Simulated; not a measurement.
This run works on a generated trial structure, not on a known crystal.

Input and command of a plane-wave DFT calculation:

```yaml
crystal:
  lattice:
    - [4.96717396, 0.0, 0.0]
    - [0.0, 3.07977352, 5.34994038]
    - [0.0, -3.07977352, 5.34994038]
  atoms:
    - { symbol: La, position: [0.0, 0.00047656, 0.00047656] }
    - { symbol: P, position: [0.0, 0.33316171, 0.33316171] }
    - { symbol: Se, position: [0.0, 0.66626203, 0.66626203] }
    - { symbol: Se, position: [0.5, 0.49585241, 0.00824457] }
    - { symbol: Se, position: [0.5, 0.49602681, 0.49602681] }
    - { symbol: Se, position: [0.5, 0.00824457, 0.49585241] }
basis:
  ecutwfc: 420
kpoints:
  mp_grid: { grid: [3, 2, 2] }
hamiltonian:
  xc: pbe
scf:
  occupations: { method: gaussian, width: 0.15 }
  lower_state_search: "off"
output:
  forces: true
  stress: true
  eigenvalues: true
relax:
  adjacent_minimum: "off"
  f_tol: 0.08
  max_steps: 16
  cell: { stress_tol: 0.8 }
```

```bash
dft run input.yaml --threads 1 --pin off --max-ram 2560MiB --backend cpu --events-out ev --progress --plain --runs-dir out
```

Processor: Intel(R) Xeon(R) Processor @ 2.50GHz (Skylake/Cascade Lake), 1 thread, on a host shared with other jobs.

Question: How long does it run, and how much memory does it take?

Answer: About 2.9 min, peak memory 0.45 GiB. It solves 48 bands at 6 k points (after reduction by symmetry) with about 2793 plane waves (on the last cell), in 94 SCF iterations over 12 ionic steps.
